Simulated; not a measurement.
## Formation energy of rocksalt-structured LaS

The computed numbers are results of PBE, scalar-relativistic (no spin polarisation) in a plane-wave PAW code at 420 eV, Γ-centred 10×10×10 mesh, 0.05 eV Gaussian smearing. The datasets are the program's generated set soft_2.

The start was a prototype's sites filled with these elements; the Crystallography Open Database holds the compound in this structure.

It takes space group Fm-3m (No. 225, cubic). Conventional cell: a = 5.882 Å, b = 5.882 Å, c = 5.882 Å, α = 90.00°, β = 90.00°, γ = 90.00°. Around La (site symmetry m-3m) lie 6 S at 2.94 Å. S (site symmetry m-3m) has 6 La at 2.94 Å as nearest neighbours. (Neighbours are counted to 15 % beyond the shortest distance.)

The elements were computed in their standard states with the same datasets, cutoff and functional. Absolute energies hang on the potentials; compare differences alone.

Energy of the relaxed cell (2 atoms, smearing extrapolated to zero): -7156.499 eV. Elements, in eV/atom: La -6250.096, S -902.059.

Problem. What is the formation energy?

Solution. [-7156.499 − (1 × -6250.096 + 1 × -902.059)] / 2 = -2.17 eV/atom, or -210 kJ per mole of atoms.

The value is for 0 K, without zero-point energy. Uncorrected semilocal values for oxides, chalcogenides and halides often miss by tenths of an eV an atom. A negative value shows stability against the elements alone, not against other compounds or structures.

With 17 valence electrons in the calculation's cell and no magnetic order, the bands, two electrons each, can't all be full or empty: band theory demands a metal. (Only strong correlation, outside this picture, could make a Mott insulator of it.) A formal count (La³⁺, S²⁻) leaves 1 electron a formula unit beyond the anions' closed shells. It goes into the bands above the anion p states, which fits the metal found.

Spin–orbit coupling, which matters for such heavy elements, is left out. Spin polarisation wasn't tried.

Timing: the PBE single point behind this (2 atoms in its input) took 13 s on 2 threads of Arm Neoverse N1, with a peak memory of 0.36 GiB. Launch command: `dft run input.yaml --threads 2 --pin off --max-ram 3072MiB --backend cpu --events-out ev --progress --plain --runs-dir out`. The host was shared, and the program was a development build.
